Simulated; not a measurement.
# Trial structures of Ta2B2O: starts and ends

All numbers below come from DFT PBE, scalar-relativistic, plane waves, PAW. Settings: cutoff 420 eV, Γ-centred meshes spaced at most about 0.3 Å⁻¹, and about 0.25 Å⁻¹ or finer for metals (2π included), Gaussian smearing. No spin polarisation in the final relaxations.

Each guess was relaxed in cell and atoms at zero pressure, within the symmetry of its start. Temperature and zero-point effects are left out. Coordination counts B or Ta atoms around O (for each partner element, those within 1.25 times its shortest distance or 1.15 times the sum of covalent radii, where it is the nearest in units of that sum or under 1.3; a plus sign parts groups by distance over the sum of covalent radii).

```
guess      made from  start group  V start (Å³/atom)  end group  V end (Å³/atom)  coordination at the end  gap on mesh (eV)  E over the lowest end (meV/atom)
    1    random cell       P4/mmm               11.9          ?                ?                        ?                 ?                                 ?
    2   CdN2Cl2 type         Cmmm               15.4       Cmmm             11.6                      O 4                 0                               529
    3    random cell        P-6m2               12.5      P-6m2             13.6                      O 3                 0                               685
    4    random cell       I4/mmm               12.1     I4/mmm             15.2                      O 4                 0                              1459
    5  YbCr2Si2 type       I4/mmm               11.9     I4/mmm             10.8                      O 8                 0                               582
    6   Li2CeP2 type        P-3m1               12.4      P-3m1             10.7                      O 6                 0                                 0
    7   Cs2PtC2 type        P-3m1               11.4      P-3m1             13.3                    O 2+6                 0                              1218
```

Guess 1 as it starts:

```
Ta B O
1.0
     3.43343    0.00000    0.00000
     0.00000    3.43343    0.00000
     0.00000    0.00000    5.04145
Ta B O
2 2 1
Direct
  0.00000 0.50000 0.50000
  0.50000 0.00000 0.50000
  0.50000 0.50000 0.87813
  0.50000 0.50000 0.12187
  0.00000 0.00000 0.00000
```

**Question.** Fill in the missing row: what does this guess relax into, and where does it rank?

**Answer.** It ends in space group P4/mmm (No. 123), with a = 4.302 Å, c = 3.161 Å, 11.7 Å³/atom and no gap. It lies 0.99 eV/atom over the lowest end, above guess 3 and below guess 7. Counting B or Ta atoms around O, this end has O 8 and the lowest (guess 6) has O 6. This end holds B–B chains (shortest 1.57 Å); the lowest (guess 6) holds B–B nets (shortest 1.80 Å).

```yaml
crystal:
  lattice:
    - [4.30201, 0.00000, 0.00000]
    - [0.00000, 4.30201, 0.00000]
    - [0.00000, 0.00000, 3.16149]
  atoms:
    - { symbol: Ta, position: [0.00000, 0.50000, 0.50000] }
    - { symbol: Ta, position: [0.50000, 0.00000, 0.50000] }
    - { symbol: B, position: [0.50000, 0.50000, 0.75197] }
    - { symbol: B, position: [0.50000, 0.50000, 0.24803] }
    - { symbol: O, position: [0.00000, 0.00000, 0.00000] }
```

The zero of energy is the elements' standard structures at the same level (O₂ as a molecule); no fitted shifts are applied.

**Question.** Is the lowest end bound against the elements?

**Answer.** Yes: its formation energy is −0.88 eV/atom. It lies below the elements, which doesn't yet make it stable against other compounds or structures.

These runs have no spin–orbit coupling, which can matter for Ta. Cells relaxed within their symmetry can be saddle points. A lower structure may well exist outside this small set. Some structure types and database cells were kept out of the candidates from the start, so a known form may be missing.

Time and hardware: 7 of the runs behind this (PBE cell relaxation; inputs of 5 atoms) took 41 s to 2.5 min of wall time each (median 88 s), on one thread of Arm Neoverse V2. Launch command: `dft run input.yaml --threads 1 --pin off --max-ram 2560MiB --backend cpu --events-out ev --progress --plain --runs-dir out`. The hosts were shared, so the times are rough. The program was a development build.
